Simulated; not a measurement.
## MgZr2O3: competing structures

Method: DFT PBE, scalar-relativistic, plane waves, PAW. All cells share a 420 eV cutoff and Γ-centred k meshes spaced at most about 0.3 Å⁻¹ (about 0.25 or finer for metals, 2π included). No spin polarisation.

Formation energies are uncorrected and refer to the elements' standard structures at the same level (O₂ as a molecule).

All energies are static (0 K, no zero-point motion). Only the structures computed here compete, so a lower one can exist. The k mesh leaves some 4 meV/atom of noise in the energy of each metallic cell.

Invented guesses were relaxed alike, and ends that match in structure were merged. ΔE counts from the first row. Coordination counts O atoms around Mg and Zr (those within 1.25 times the shortest such distance or 1.15 times the sum of covalent radii; the shortest distance is added where it is long for a bond).

```tsv
#	reached from	type and space group	atoms	Å³/atom	coordination	ΔE (meV/atom)	gap on mesh (eV)
1	NaFe2O3 type (P-3m1)	P-3m1 (No. 164)	6	11.3	Mg 6, Zr 6	0	0.00
2	a cell proposed by chemical analogy	C2/m (No. 12)	12	11.4	Mg 6, Zr 6	21	0.00
3	a cell proposed by chemical analogy	Immm (No. 71)	6	11.4	Mg 6, Zr 6	24	0.00
4	random cell	P-3m1 (No. 164)	6	13.7	Mg 2, Zr 6	80	0.00
5	a cell proposed by chemical analogy	P-62m (No. 189)	6	13.0	Mg 3, Zr 6	93	0.00
6	CsLi2F3 type (I4/mmm)	I4/mmm (No. 139)	6	14.3	Mg 4 from 2.5 Å, Zr 5	150	0.00
```

The lowest: Space group P-3m1 (No. 164), trigonal, a = 3.000 Å, c = 8.698 Å. Mg has 6 O at 2.10 Å, 6 Mg at 3.00 Å and 6 Zr at 3.29 Å; Zr has 6 O at 2.33–2.36 Å, 6 Zr at 3.00 Å and 3 Mg at 3.29 Å; O on a site of symmetry 3m is surrounded by 3 Mg at 2.10 Å and 3 Zr at 2.36 Å; O on a site of symmetry -3m is surrounded by 6 Zr at 2.33 Å. Its energy over the elements is −2.43 eV/atom. It lies below the elements, which doesn't yet make it stable against other compounds or structures. An observed structure of this formula, if there is one, may be missing.

```
Mg Zr O
1.0
     2.99961    0.00000    0.00000
    -1.49981    2.59774    0.00000
     0.00000    0.00000    8.69754
Mg Zr O
1 2 3
Cartesian
  0.0000 0.0000 4.3488
  0.0000 1.7318 1.5561
  1.4998 0.8659 7.1414
  0.0000 1.7318 5.5397
  1.4998 0.8659 3.1579
  0.0000 0.0000 0.0000
```

The second: Space group C2/m (No. 12), monoclinic, a = 5.365 Å, b = 9.294 Å, c = 5.761 Å, β = 107.9°. Mg has 6 O at 2.08–2.09 Å, 3 Mg at 3.10 Å and 9 Zr at 3.10–3.28 Å; Zr on a site of symmetry 2/m has 6 O at 2.33–2.43 Å, 8 Zr at 3.09–3.28 Å and 4 Mg at 3.27 Å; around Zr on a site of symmetry 2 lie 6 O at 2.33–2.44 Å, 8 Zr at 3.06–3.26 Å and 4 Mg at 3.28 Å; O on a site of symmetry 1 is surrounded by 2 Mg at 2.09 Å and 4 Zr at 2.21–2.43 Å; 2 more sites not described. Counting O atoms around Mg and Zr, the first and the second both have Mg 6, Zr 6. Cells relaxed within their symmetry can be saddle points.

```xyz
12
Lattice="2.6827 -4.6469 0.0000 2.6827 4.6469 0.0000 -1.7681 0.0000 5.4825" Properties=species:S:1:pos:R:3 pbc="T T T"
Mg    2.6827   -3.0978    0.0000
Mg    2.6827    3.0978    0.0000
Zr   -0.8840    0.0000    2.7413
Zr    1.7987    1.5309    2.7413
Zr    1.7987   -1.5309    2.7413
Zr    2.6827    0.0000    0.0000
O    -0.0262    1.6355    4.3270
O     3.6235    1.6355    1.1556
O    -0.0262   -1.6355    4.3270
O     3.6235   -1.6355    1.1556
O     2.7974    0.0000    4.3521
O     0.8000    0.0000    1.1304
```

Some types were kept out of the candidates beforehand, so the set may lack a known form.
